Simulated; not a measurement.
An input:

```yaml
crystal:
  lattice:
    - [0.0, 4.4003285491, 4.4003285491]
    - [4.4003285491, 0.0, 4.4003285491]
    - [4.4003285491, 4.4003285491, 0.0]
  atoms:
    - { symbol: Ca, position: [0.125, 0.125, 0.125] }
    - { symbol: Ca, position: [0.875, 0.875, 0.875] }
hamiltonian:
  xc: pbe
  pseudopotentials:
    kind: paw
    paw:
      Ca: "pseudopotentials/Ca.paw"
basis:
  ecutwfc: 420
  fft_grid_basis: typed
kpoints:
  mp_grid: { grid: [11, 11, 11], shift: [0, 0, 0] }
magnetization:
  spin_polarized: false
scf:
  occupations: { method: fermi_dirac, width: 0.1 }
output:
  stress: true
```

Output

```
Engine: dft, x86_64-unknown-linux-gnu
Pseudopotentials: kind: paw
Pseudopotential: Ca, paw, valence charge 10, recommended cutoff 420 eV (normal) 
Functional definition: PBE
  parameter kappa = 0.804
  parameter beta = 0.06672455060314922
  exchange = pbe_x(kappa = kappa, mu = beta*pi^2/3)
  correlation = pbe_c(beta = beta)
Crystal: 2 atoms, lattice volume = 170.406 Å³
Basis set: ecut = 420 eV, 3383 PW (Γ)
Bands: 14, of which v1, the nominal top of the filled ones, is band 10 counted from 1 (9 counted from 0)
Symmetry: 48 space group operations
Space group: Fd-3m (ITA 227), of the structure as read, at distance tolerance 5.5e-5 Å
k-points: 56 of 1331
Non-local potential: Ca, projectors of the file, l = 0: 3, l = 1: 2, l = 2: 2
PAW form: soft (Blöchl's): semilocal exchange-correlation on the pseudo side does not see the compensation charge
PAW one-centre angular grid: Ca, 110 points (default); XC on 64 Gauss nodes
Initial density: superposition of atomic densities (neutral atoms: chi_scale 0, normalization atom), corrected by the library's trained network
Initial wavefunctions: pseudopotential atomic-orbital guess
Functional: x = pbe(κ = 0.804, μ = 0.2195149727645171), c = pbe(β = 0.06672455060314922)
SCF iter   1: F=—  HF=-3631.671557 eV  |F-HF|=—  |Δ(HF+E_count)|=         —  Δρ=1.77e-3  dr2=2.28e-2  ethr=1.77e-3  ⟨swp⟩=8.0  Hψ=11972  notcnv=0
automatic band count: the SCF goes on with 18 bands, as 14 were too few: the levels above may hold too much charge
SCF iter   2: F=—  HF=-3631.672622 eV  |F-HF|=—  |Δ(HF+E_count)|=   1.07e-3  Δρ=6.09e-4  dr2=2.59e-3  ethr=1.14e-4  ⟨swp⟩=1.4  Hψ=1479  notcnv=0
SCF iter   3: F=—  HF=-3631.673022 eV  |F-HF|=—  |Δ(HF+E_count)|=   3.99e-4  Δρ=2.74e-4  dr2=3.45e-4  ethr=1.29e-5  ⟨swp⟩=1.4  Hψ=1061  notcnv=0
SCF iter   4: F=—  HF=-3631.673024 eV  |F-HF|=—  |Δ(HF+E_count)|=   2.01e-6  Δρ=7.42e-5  dr2=1.50e-5  ethr=1.73e-6  ⟨swp⟩=2.8  Hψ=1729  notcnv=0
SCF iter   5: F=—  HF=-3631.673106 eV  |F-HF|=—  |Δ(HF+E_count)|=   8.19e-5  Δρ=1.78e-5  dr2=7.52e-7  ethr=7.51e-8  ⟨swp⟩=2.8  Hψ=1812  notcnv=0
SCF iter   6: F=-3631.673107 eV  HF=-3631.673107 eV  |F-HF|=2.45e-9  |Δ(HF+E_count)|=   1.39e-6  Δρ=3.10e-6  dr2=3.88e-8  ethr=5.00e-10  ⟨swp⟩=5.0  Hψ=2755  notcnv=0
SCF 1 converged in 6 iterations: F = -3631.673107 eV  dr2 = 3.88e-8
SCF converged after 6 iterations
Free energy (F): -3631.673107 eV
Harris-Foulkes:  -3631.673107 eV  (|F-HF|=2.45e-9)
Internal energy: -3631.566716 eV  (E = F + TS)
E sigma→0 (E₀):  -3631.619911 eV
Entropy (-TS):   -0.106391 eV (-53.196 meV/atom)
Fermi energy:    1.263495 eV
--- Per-component energies (eV) ---
  E_band       = -442.786295
  E_kinetic    = 545.910660
  E_local      = -2224.528712  (includes V_loc(G=0)·N_el)
  E_nonlocal   = 127.424507
  E_hartree    = 785.836404
  E_xc         = -268.526778
  E_vxc        = -334.427806  (∫ρ·V_xc dr)
  E_paw        = -1716.294257  (= ΣΔE_a)
  E_vpaw       = -128.830885  (= ΣTr[D̂ρ^β])
  E_aug_tail   = -0.000012  (compensation charges beyond the density's cutoff)
  E_ewald      = -881.388529
  E_smearing   = -0.106391  (= −TS)
  E_closure    = -0.000000  (closes the sum)
  Σ components = -3631.673107   (vs F -3631.673107, Δ=0.00e0)
--- Stress (GPa, compression-positive) ---
       -0.252334      -0.000000       0.000000
       -0.000000      -0.252334       0.000000
        0.000000       0.000000      -0.252334
  P = ⅓ Tr σ = -0.2523 GPa (-2.523 kbar)
```

Run time: the PBE equation of state behind this (2 atoms in its input) took 14 s of wall time on one thread (processor not recorded). The program was a development build.
